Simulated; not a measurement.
Energy ranking of HfSnGeAu3 structures

All numbers below come from DFT PBE, scalar-relativistic, plane waves, PAW. All cells share a 420 eV cutoff and Γ-centred k meshes spaced at most about 0.3 Å⁻¹ (about 0.25 or finer for metals, 2π included). No spin polarisation.

Energies over the elements count from the elements' standard structures at the same level, with no fitted energy shifts. The references include grey tin.

All energies are static (0 K, no zero-point motion). Only the structures computed here compete, so a lower one can exist. The k mesh leaves some 4 meV/atom of noise in the energy of each metallic cell. Spin–orbit coupling, which can matter for Au and Hf, is left out.

Invented guesses were relaxed alike, and ends that match in structure were merged. ΔE counts from the first row. Coordination counts Au, Hf or Sn atoms around Ge (for each partner element, those within 1.25 times its shortest distance or 1.15 times the sum of covalent radii, where it is the nearest in units of that sum or under 1.3; a plus sign parts groups by distance over the sum of covalent radii).

```tsv
#	reached from	type and space group	atoms	Å³/atom	coordination	ΔE (meV/atom)	gap on mesh (eV)
1	random cell	P3m1 (No. 156)	6	23.4	Ge 2+9	0	0.00
2	LaAlCuNi3 type (P-6m2)	P-6m2 (No. 187)	6	21.4	Ge 12	4	0.00
3	random cell	R3m (No. 160)	6	20.0	Ge 9	29	0.00
4	LaAlCuNi3 type (P-6m2)	P-6m2 (No. 187)	6	21.7	Ge 3+3	50	0.00
5	random cell	P3m1 (No. 156)	6	24.7	Ge 3+1	65	0.00
```

The first two are tied within the noise. The first: Space group P3m1 (No. 156), trigonal, a = 5.461 Å, c = 5.431 Å. Hf has 2 Ge at 2.70–2.73 Å, 6 Au at 2.94 Å and 3 Sn at 3.50 Å; Sn is surrounded by 3 Au at 3.05 Å, 3 Au at 3.25 Å, 3 Ge at 3.37 Å and 3 Hf at 3.50 Å; Ge is surrounded by 2 Hf at 2.70–2.73 Å, 6 Au at 3.19 Å and 3 Sn at 3.37 Å; Au is surrounded by 4 Au at 2.70–2.76 Å, 2 Hf at 2.94 Å, 1 Sn at 3.05 Å, 2 Ge at 3.19 Å and 1 Sn at 3.25 Å. Its energy over the elements is −0.05 eV/atom. Whether it is stable depends on the other phases of the system, which aren't compared here. An observed structure of this formula, if there is one, may be missing.

```cif
data_structure
_symmetry_space_group_name_H-M 'P3m1'
_symmetry_Int_Tables_number 156
_cell_length_a 5.4612
_cell_length_b 5.4612
_cell_length_c 5.4307
_cell_angle_alpha 90.000
_cell_angle_beta 90.000
_cell_angle_gamma 120.000
_cell_volume 140.27
loop_
_atom_site_label
_atom_site_type_symbol
_atom_site_symmetry_multiplicity
_atom_site_Wyckoff_symbol
_atom_site_fract_x
_atom_site_fract_y
_atom_site_fract_z
_atom_site_occupancy
Hf1 Hf 1 a 0.00000 0.00000 0.78926 1
Sn1 Sn 1 c 0.66667 0.33333 0.06906 1
Ge1 Ge 1 a 0.00000 0.00000 0.28600 1
Au1 Au 3 d 0.49828 0.50172 0.59042 1
```

The second: Space group P-6m2 (No. 187), hexagonal, a = 5.572 Å, c = 4.780 Å. Around Hf lie 6 Au at 2.88 Å, 3 Ge at 3.22 Å and 3 Sn at 3.22 Å; around Sn lie 3 Hf at 3.22 Å, 3 Ge at 3.22 Å and 12 Au at 3.67 Å; around Ge lie 6 Au at 2.88 Å, 3 Hf at 3.22 Å and 3 Sn at 3.22 Å; Au has 4 Au at 2.78–2.79 Å, 2 Hf at 2.88 Å, 2 Ge at 2.88 Å and 4 Sn at 3.67 Å. Counting Au, Hf or Sn atoms around Ge, the first has Ge 2+9 and the second has Ge 12. Cells relaxed within their symmetry can be saddle points.

```cif
data_structure
_symmetry_space_group_name_H-M 'P-6m2'
_symmetry_Int_Tables_number 187
_cell_length_a 5.5720
_cell_length_b 5.5720
_cell_length_c 4.7798
_cell_angle_alpha 90.000
_cell_angle_beta 90.000
_cell_angle_gamma 120.000
_cell_volume 128.52
loop_
_atom_site_label
_atom_site_type_symbol
_atom_site_symmetry_multiplicity
_atom_site_Wyckoff_symbol
_atom_site_fract_x
_atom_site_fract_y
_atom_site_fract_z
_atom_site_occupancy
Hf1 Hf 1 a 0.00000 0.00000 0.00000 1
Sn1 Sn 1 e 0.66667 0.33333 0.00000 1
Ge1 Ge 1 c 0.33333 0.66667 0.00000 1
Au1 Au 3 k 0.66758 0.83379 0.50000 1
```
